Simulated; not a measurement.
# Polymorphs of Mg2NiSe3

The calculation used DFT PBE, scalar-relativistic, plane waves, PAW. Settings: cutoff 420 eV, Γ-centred meshes spaced at most about 0.3 Å⁻¹, and about 0.25 Å⁻¹ or finer for metals (2π included), Gaussian smearing. Spin is collinear in cells that carry moments; the others ran without spin or lost their moments.

The zero of energy is the elements' standard structures at the same level; no fitted shifts are applied.

All energies are static (0 K, no zero-point motion). Only the structures computed here compete, so a lower one can exist. For metals, differences of a few meV/atom aren't resolved. Kohn–Sham gaps at this level usually fall short of measured ones. No Hubbard U is applied to the 3d shell of Ni. The reference form of Se is held partly by dispersion forces, which this level lacks. Another magnetic order may lie lower.

Invented guesses were relaxed alike, and ends that match in structure, energy and magnetic state were merged. ΔE counts from the first row. Coordination counts Se atoms around Mg and Ni (those within 1.25 times the shortest such distance or 1.15 times the sum of covalent radii, 1.27 where that leaves under three). The ends were matched against large subsets of the Crystallography Open Database and the Materials Project, so a missing match doesn't prove that a structure is unreported.

| # | reached from | type and space group | atoms | Å³/atom | coordination | ΔE (meV/atom) | gap on mesh (eV) | moments | in databases |
| --- | --- | --- | --- | --- | --- | --- | --- | --- | --- |
| 1 | Mg and Ni ordered on nickel arsenide sites | P-6m2 (No. 187) | 12 | 19.2 | Mg 6, Ni 6 | 0 | 0.30 | opposed, 0.8 μB | no match |
| 2 | Mg and Ni ordered on rock salt sites | I4/mmm (No. 139) | 6 | 19.1 | Mg 6, Ni 6 | 66 | 0.00 | none | no match |
| 3 | Mg and Ni ordered on rock salt sites | P-3m1 (No. 164) | 6 | 19.4 | Mg 6, Ni 6 | 73 | 0.00 | parallel, 1.2 μB | no match |

The lowest: Space group P-6m2 (No. 187), hexagonal, a = 3.833 Å, c = 18.111 Å. Around Mg on its first site lie 6 Se at 2.74 Å and 2 Mg at 3.24 Å; around Mg on its second site lie 6 Se at 2.74–2.76 Å, 1 Ni at 2.87 Å and 1 Mg at 3.24 Å; Ni is surrounded by 6 Se at 2.53–2.58 Å, 1 Ni at 2.64 Å and 1 Mg at 2.87 Å; Se on a site of symmetry 3m is surrounded by 6 Mg at 2.74 Å; around Se on a site of symmetry -6m2 lie 6 Ni at 2.58 Å; 2 more sites not described. Its energy over the elements is −0.847 eV/atom. It lies below the elements, which doesn't yet make it stable against other compounds or structures. An observed structure of this formula, if there is one, may be missing.

Space group P-6m2 (No. 187). a = 3.833 Å, b = 3.833 Å, c = 18.111 Å, α = 90.00°, β = 90.00°, γ = 120.00°
```tsv
atom	site	symmetry	x	y	z
Mg	2g	3m.	0.0000	0.0000	0.0895
Mg	2g	3m.	0.0000	0.0000	0.7316
Ni	2g	3m.	0.0000	0.0000	0.5729
Se	2h	3m.	0.3333	0.6667	0.1791
Se	1d	-6m2	0.3333	0.6667	0.5000
Se	2i	3m.	0.6667	0.3333	0.3592
Se	1e	-6m2	0.6667	0.3333	0.0000
```

The second: Space group I4/mmm (No. 139), tetragonal, a = 3.807 Å, c = 15.775 Å. Mg has 6 Se at 2.61–2.80 Å; around Ni lie 2 Se at 2.47 Å and 4 Se at 2.69 Å; around Se on a site of symmetry 4/mmm lie 2 Mg at 2.61 Å and 4 Ni at 2.69 Å; Se on a site of symmetry 4mm has 1 Ni at 2.47 Å and 5 Mg at 2.70–2.80 Å. Counting Se atoms around Mg and Ni, the first and the second both have Mg 6, Ni 6. Cells relaxed within their symmetry can be saddle points.

```cif
data_structure
_symmetry_space_group_name_H-M 'P 1'
_symmetry_Int_Tables_number 1
_cell_length_a 8.3341
_cell_length_b 8.3341
_cell_length_c 8.3341
_cell_angle_alpha 153.592
_cell_angle_beta 153.592
_cell_angle_gamma 37.693
_cell_volume 114.33
loop_
_atom_site_label
_atom_site_type_symbol
_atom_site_fract_x
_atom_site_fract_y
_atom_site_fract_z
_atom_site_occupancy
Mg1 Mg 0.66564 0.66564 0.00000 1
Mg2 Mg 0.33436 0.33436 0.00000 1
Ni1 Ni 0.00000 0.00000 0.00000 1
Se1 Se 0.50000 0.50000 0.00000 1
Se2 Se 0.84310 0.84310 0.00000 1
Se3 Se 0.15690 0.15690 0.00000 1
```

Some types were kept out of the candidates beforehand, so the set may lack a known form.
